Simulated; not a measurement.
Molecular dynamics on a 2×2×2 supercell (16 atoms) of PbS (zincblende), relaxed with r2SCAN. Forces come from PBEsol in a plane-wave code: a Langevin thermostat at fixed volume, 1700 K, steps of 1.5 fs. Spin polarisation is off, nuclei are classical, and the run is far too short for thermal averages. The structure comes from a prototype and may be hypothetical.

```yaml
crystal:
  lattice:
    - [0.0, 6.601955007, 6.601955007]
    - [6.601955007, 0.0, 6.601955007]
    - [6.601955007, 6.601955007, 0.0]
  atoms:
    - { symbol: Pb, position: [0.0, 0.0, 0.0] }
    - { symbol: S, position: [0.125, 0.125, 0.125] }
    - { symbol: Pb, position: [0.0, 0.0, 0.5] }
    - { symbol: S, position: [0.125, 0.125, 0.625] }
    - { symbol: Pb, position: [0.0, 0.5, 0.0] }
    - { symbol: S, position: [0.125, 0.625, 0.125] }
    - { symbol: Pb, position: [0.0, 0.5, 0.5] }
    - { symbol: S, position: [0.125, 0.625, 0.625] }
    - { symbol: Pb, position: [0.5, 0.0, 0.0] }
    - { symbol: S, position: [0.625, 0.125, 0.125] }
    - { symbol: Pb, position: [0.5, 0.0, 0.5] }
    - { symbol: S, position: [0.625, 0.125, 0.625] }
    - { symbol: Pb, position: [0.5, 0.5, 0.0] }
    - { symbol: S, position: [0.625, 0.625, 0.125] }
    - { symbol: Pb, position: [0.5, 0.5, 0.5] }
    - { symbol: S, position: [0.625, 0.625, 0.625] }
kpoints:
  mp_grid: { grid: [2, 2, 2] }
hamiltonian:
  xc: pbesol
scf:
  occupations: { method: fermi_dirac, width: 0.146 }
md:
  ensemble: nvt_langevin
  temperature: 1700
  timestep: 1.5
  n_steps: 20
  initial_velocities: maxwell_boltzmann
  seed: 2035
```

Run as `dft run input.yaml --threads 4 --pin off --max-ram 3686MiB --backend cpu --events-out ev --progress --plain --runs-dir out`. Wall time 2.2 min on 4 threads of Arm Neoverse V1, with other jobs on the host; peak host memory 1.8 GiB.

| step | t (fs) | T (K) | free energy F from step 0 (meV/atom) | kinetic energy (meV/atom) | largest force (eV/Å) |
| --- | --- | --- | --- | --- | --- |
| 0 | 0 | 1594 | 0.0 | 206.0 | 0.00 |
| 1 | 1.5 | 1626 | 0.2 | 210.2 | 0.08 |
| 2 | 3 | 1551 | 1.0 | 200.4 | 0.16 |
| 3 | 4.5 | 1491 | 2.1 | 192.7 | 0.23 |
| 4 | 6 | 1490 | 3.7 | 192.6 | 0.31 |
| 5 | 7.5 | 1387 | 5.7 | 179.2 | 0.39 |
| 6 | 9 | 1443 | 8.1 | 186.5 | 0.46 |
| 7 | 10.5 | 1458 | 10.7 | 188.5 | 0.54 |
| 8 | 12 | 1400 | 13.4 | 180.9 | 0.62 |
| 9 | 13.5 | 1534 | 16.3 | 198.3 | 0.69 |
| 10 | 15 | 1606 | 19.6 | 207.5 | 0.76 |
| 11 | 16.5 | 1647 | 23.2 | 212.9 | 0.83 |
| 12 | 18 | 1489 | 26.9 | 192.5 | 0.88 |
| 13 | 19.5 | 1542 | 30.8 | 199.3 | 0.94 |
| 14 | 21 | 1420 | 34.6 | 183.6 | 0.98 |
| 15 | 22.5 | 1489 | 38.3 | 192.4 | 1.01 |
| 16 | 24 | 1546 | 41.9 | 199.9 | 1.03 |
| 17 | 25.5 | 1604 | 45.5 | 207.3 | 1.05 |
| 18 | 27 | 1593 | 48.8 | 206.0 | 1.08 |
| 19 | 28.5 | 1567 | 52.1 | 202.5 | 1.14 |
| 20 | 30 | 1696 | 55.2 | 219.3 | 1.20 |

The temperature starts at 1594 K, is lowest at step 5 (1387 K, 7.5 fs) and ends at 1696 K. By the last step the atoms have moved 0.22 Å in the root mean square, the drift of the whole cell taken out, 0.42 Å at most.

Positions (Å) and forces (eV/Å) at step 20:
```
Pb   0.062  -0.030  -0.022    -0.335   0.770   0.098
S    1.888   1.629   1.701     0.015   0.186  -0.230
Pb   3.299   3.272   0.047    -0.021   0.180  -0.471
S    5.077   4.939   1.492    -0.698   0.218   0.159
Pb   3.369   0.029   3.309    -0.596  -0.014   1.041
S    4.828   1.632   5.104     0.292  -0.125   0.180
Pb   6.529   3.387   3.248    -0.596  -0.646   0.246
S    7.928   4.855   4.851     0.576   0.555   0.591
Pb   0.049   3.128   3.264     0.009   0.668  -0.162
S    1.363   5.111   4.829     0.706  -0.544  -0.616
Pb   3.323   6.520   3.209    -0.142   0.430  -0.044
S    5.114   8.283   4.974    -0.677  -0.428   0.019
Pb   3.405   3.425   6.678    -0.358   0.142  -0.336
S    4.869   5.102   8.440     0.659  -0.594  -0.433
Pb   6.497   6.605   6.652     0.492  -0.012   0.050
S    8.143   8.683   8.154     0.672  -0.786  -0.092
```
